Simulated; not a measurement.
Method: DFT PBE, scalar-relativistic, plane waves, PAW. Settings of the last relaxation (6-atom cell): 420 eV, 6×6×6 k points, Gaussian smearing of 0.02 eV, no spin polarisation.

Formation energies are uncorrected and refer to the elements' standard structures at the same level (Cl₂ as a molecule).

Problem. Give a relaxed trial structure of a tetragonal wide-gap insulator made of Ba, Cd and Cl, with a gap near 3.7 eV, a formation energy near −1.84 eV/atom and about 32 Å³ per atom, in a cell of 6 atoms. Its symmetry should be I-42m (No. 121).

Solution. BaCdCl₄, space group I-42m (No. 121). Ba has 8 Cl at 3.23–3.26 Å; around Cd lie 4 Cl at 2.49 Å; Cl has 1 Cd at 2.49 Å and 2 Ba at 3.23–3.26 Å.

Space group I-42m (No. 121). a = 6.942 Å, b = 6.942 Å, c = 8.028 Å, α = 90.00°, β = 90.00°, γ = 90.00°
```tsv
atom	site	symmetry	x	y	z
Ba	2b	-42m	0.0000	0.0000	0.5000
Cd	2a	-42m	0.0000	0.0000	0.0000
Cl	8i	..m	0.7044	0.2956	0.6841
```

| Item | Value |
| --- | --- |
| Volume per atom | 32.24 Å³ |
| Density | 3.36 g/cm³ |
| Formation energy | −1.836 eV/atom |
| Gap on the 6×6×6 mesh of the 6-atom cell | 3.71 eV |

The cell was found from a structure generator's guess, not taken from experiment. Other answers may fit too; this one was computed.

Kohn–Sham gaps at this level usually fall short of measured ones. A later test with randomly moved atoms came back to the same energy, though modes that don't fit the test's cell weren't probed.

Of two of the runs behind this (PBE cell relaxation; inputs of 6 atoms), the shorter needed 36 s of wall time and the longer 74 s, on one thread of Arm Neoverse V2. Launch command: `dft run input.yaml --threads 1 --pin off --max-ram 2560MiB --backend cpu --events-out ev --progress --plain --runs-dir out`. The hosts were shared, so the times are rough. The program was a development build.
